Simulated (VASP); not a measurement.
**A VASP 6.6.1 single-point calculation on BaF2**

INCAR

```
ISMEAR = -1
LWAVE = .FALSE.
LASPH = .TRUE.
NELM = 81
NELECT = 23
LREAL = .TRUE.
GGA = PE
IBRION = -1
NSW = 0
PREC = Accurate
LCHARG = .FALSE.
SIGMA = 0.02
NBANDS = 19
ENCUT = 520
EDIFF = 1E-7
ISIF = 2
```

KPOINTS

```
KPOINTS created by Atomic Simulation Environment
0
Gamma
8 8 8
0 0 0
```

POSCAR

```
Ba F
 1.0000000000000000
     0.0000000000000000    3.0352204964000000    3.0352204964000000
     3.0352204964000000    0.0000000000000000    3.0352204964000000
     3.0352204964000000    3.0352204964000000    0.0000000000000000
 Ba  F
   1   2
Cartesian
  0.0000000000000000  0.0000000000000000  0.0000000000000000
  1.5176102481999998  1.5176102481999998  1.5176102481999998
  4.5528307445999996  4.5528307445999996  4.5528307445999996
```

The recommended PBE PAW datasets give the neutral cell 24 valence electrons.

Command

```
mpirun -np 1 vasp_std
```

Problem. Predict the outcome of this run.

Solution. It converged. Results: pressure -9.9 GPa.

OSZICAR

```
N       E                     dE             d eps       ncg     rms          rms(c)
DAV:   1     0.142030464788E+03    0.14203E+03   -0.12377E+04  1102   0.112E+03
DAV:   2    -0.707448992647E+01   -0.14910E+03   -0.14618E+03  1366   0.261E+02
DAV:   3    -0.139414437075E+02   -0.68670E+01   -0.67646E+01  1373   0.545E+01
DAV:   4    -0.140609038476E+02   -0.11946E+00   -0.11922E+00  1380   0.703E+00
DAV:   5    -0.140643368657E+02   -0.34330E-02   -0.34327E-02  1242   0.910E-01    0.556E+00
DAV:   6    -0.143519321685E+02   -0.28760E+00   -0.73346E-01  1207   0.790E+00    0.305E+00
DAV:   7    -0.143704426945E+02   -0.18511E-01   -0.75770E-02  1359   0.207E+00    0.156E+00
DAV:   8    -0.143919932335E+02   -0.21551E-01   -0.23743E-02  1120   0.154E+00    0.202E-01
DAV:   9    -0.143933029935E+02   -0.13098E-02   -0.49215E-03  1195   0.568E-01    0.971E-02
DAV:  10    -0.143939758319E+02   -0.67284E-03   -0.58154E-04  1123   0.213E-01    0.501E-02
DAV:  11    -0.143939949124E+02   -0.19081E-04   -0.77806E-05  1343   0.736E-02    0.104E-02
DAV:  12    -0.143939948250E+02    0.87360E-07   -0.16175E-05  1164   0.285E-02    0.205E-03
DAV:  13    -0.143939949071E+02   -0.82094E-07   -0.43231E-07  1242   0.554E-03
   1 F= -.14393995E+02 E0= -.14382352E+02  d E =-.232864E-01
```

Standard output (part)

```
POSCAR found type information on POSCAR BaF
 POSCAR found :  2 types and       3 ions
|     You have a (more or less) 'small supercell' and for smaller cells       |
|     it is recommended to use the reciprocal-space projection scheme!        |
|     The real-space optimization is not efficient for small cells and it     |
|     is also less accurate ...                                               |
|     Therefore, set LREAL=.FALSE. in the INCAR file.                         |
|     The real-space projection scheme for the treatment of the non-local     |
|     real-space optimization of all non-local projectors! BE WARNED that     |
|     a calculation using the real-space projection scheme together with      |
|     non-local projectors which were not real-space optimized (according     |
|     to the plane-wave cutoff used in this calculation) might give more      |
|     or less inaccurate results. I hope you know what you are doing.         |
 LDA part: xc-table for (Slater+PW92), standard interpolation
 POSCAR, INCAR and KPOINTS ok, starting setup
 WAVECAR not read
 entering main loop
 the old and the new charge density differ
    0.556E+00
```

The cell is charged and sits in a uniform background.

On sound settings PBE gives a gap of 7.03 eV on its mesh and a pressure of 7.1 GPa for the intended cell.

The VASP run behind this (3 atoms in its input) took 24 s (wall time) on one MPI rank of Intel Xeon Platinum 8488C. The host was shared with other jobs, which can slow a run.
